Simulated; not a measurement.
Start of a relaxation of BeZnSe2:

Space group P6mm (No. 183). a = 3.791 Å, b = 3.791 Å, c = 6.109 Å, α = 90.00°, β = 90.00°, γ = 120.00°
| atom | site | symmetry | x | y | z |
| --- | --- | --- | --- | --- | --- |
| Be | 1a | 6mm | 0.0000 | 0.0000 | 0.4796 |
| Zn | 1a | 6mm | 0.0000 | 0.0000 | 0.0610 |
| Se | 2b | 3m. | 0.3333 | 0.6667 | 0.4959 |

The calculation used an electronic-structure code, DFT PBE, scalar-relativistic, plane waves, PAW. Cutoff 420 eV, Gaussian smearing, Γ-centred meshes. Cell and atoms relax first on a coarse mesh and then on a finer one. In between, the cell is made exact in the group found at 0.06 Å. In metals the finer mesh still leaves noise of several meV/atom or more. The steps can't lower the symmetry of their start. No spin polarisation.

A guess keeps its type if space group and coordination stay and the shape of the cell changes little (axis ratios within about 15 %, angles within 6°); the volume may change.

**Question.** Does it keep its structure type, or change into something else?

**Answer.** It doesn't keep its type. The symmetry stays P6mm (No. 183). The volume per atom grows by 15.6 %, from 19.0 to 22.0 Å³. The shortest distance goes from 2.19 Å (Se–Se) to 2.23 Å (Be–Zn). The ratio c/a of the conventional cell changes by a factor of 0.64. Counting neighbours within 15 % of an atom's shortest distance, the start has Be 6, Se 6, Zn 1 and the end Be 2, Se 6, Zn 2. In detail, at the end Be is surrounded by 1 Zn at 2.23 Å, 1 Zn at 2.52 Å and 6 Se at 2.75 Å; Zn is surrounded by 1 Be at 2.23 Å, 1 Be at 2.52 Å and 6 Se at 3.25 Å; Se has 3 Se at 2.67 Å, 3 Be at 2.75 Å and 3 Zn at 3.25 Å.

Space group P6mm (No. 183). a = 4.625 Å, b = 4.625 Å, c = 4.742 Å, α = 90.00°, β = 90.00°, γ = 120.00°
```tsv
atom	site	symmetry	x	y	z
Be	1a	6mm	0.0000	0.0000	0.4295
Zn	1a	6mm	0.0000	0.0000	0.9602
Se	2b	3m.	0.3333	0.6667	0.5714
```

The last run used a 12×12×10 mesh (in the run's order of axes) for its 4-atom cell and Gaussian smearing of 0.10 eV. Symmetry constrained the relaxation, so the result can be a saddle point. Another cell of BeZnSe2 relaxed alike, in P-4m2, lies 1.20 eV/atom lower, so this cell isn't the stable form at this level.

Wall-clock times with 4 atoms in the input, where recorded: PBE single point, 3.5 s; PBE cell relaxation (3 runs), 55 s to 1.8 min each. They ran on one thread of AMD EPYC 7R43 (Zen 3) or Intel Xeon Platinum 8488C (Sapphire Rapids). Launch command: `dft run input.yaml --threads 1 --pin off --max-ram 2560MiB --backend cpu --events-out ev --progress --plain --runs-dir out`. Each time covers all that its run computed. The hosts were shared, and the program was a development build.
